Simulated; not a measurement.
All numbers below come from an electronic-structure code, DFT PBE, scalar-relativistic, plane waves, PAW. All cells share a 420 eV cutoff and Γ-centred k meshes spaced at most about 0.3 Å⁻¹ (2π included). No spin polarisation.

These are static total energies at zero pressure.

Compare these two cells of MgZn2S3, each relaxed at this level.

A.

```
Mg Zn S
1.0
     3.64275    0.00000    0.00000
    -1.82137    3.15471    0.00000
     0.00000    0.00000    8.90275
Mg Zn S
1 2 3
Direct
  0.00000 0.00000 0.00000
  0.33333 0.66667 0.66495
  0.66667 0.33333 0.33504
  0.66667 0.33333 0.82760
  0.00000 0.00000 0.50000
  0.33333 0.66667 0.17240
```

B.

```
Mg Zn S
1.0
     6.77629    0.00000    0.00000
    -3.38815    5.86844    0.00000
     0.00000    0.00000    6.38231
Mg Zn S
2 4 6
Cartesian
  3.3881 1.9561 6.3727
  0.0000 3.9123 6.3727
  2.2371 0.0000 3.1925
  -1.1186 1.9374 3.1925
  2.2696 3.9310 3.1925
  0.0000 0.0000 6.3796
  0.0000 0.0000 2.3726
  3.3881 1.9561 2.4612
  0.0000 3.9123 2.4612
  2.1894 0.0000 5.5522
  -1.0947 1.8961 5.5522
  2.2934 3.9724 5.5522
```

**Question.** Which form is favoured at zero pressure, and by what margin per atom?

**Answer.** B is lower, by 209 meV/atom. A has Mg and Zn ordered on rock salt sites, space group P-3m1 (No. 164), 17.1 Å³/atom and a gap of 0.62 eV on its mesh; B has Mg and Zn ordered on wurtzite sites, space group P31m (No. 157), 21.2 Å³/atom and a gap of 2.34 eV. Counting S atoms around Mg and Zn (those within 1.25 times the shortest such distance or 1.15 times the sum of covalent radii, 1.27 where that leaves under three), A has Mg 6, Zn 6 and B has Mg 4, Zn 4. The lower one is the more open, so pressure narrows the difference. In A, Mg has 6 S at 2.60 Å; Zn has 6 S at 2.55–2.57 Å; around S on a site of symmetry 3m lie 3 Zn at 2.55 Å and 3 Mg at 2.60 Å; 1 more site not described. In B, around Mg lie 4 S at 2.44–2.47 Å; Zn on a site of symmetry m has 4 S at 2.36–2.38 Å; S on a site of symmetry 3m has 4 Zn at 2.38 Å; 3 more sites not described. Both come from invented guesses.

Kohn–Sham gaps at this level usually fall short of measured ones. Cells relaxed within their symmetry can be saddle points.
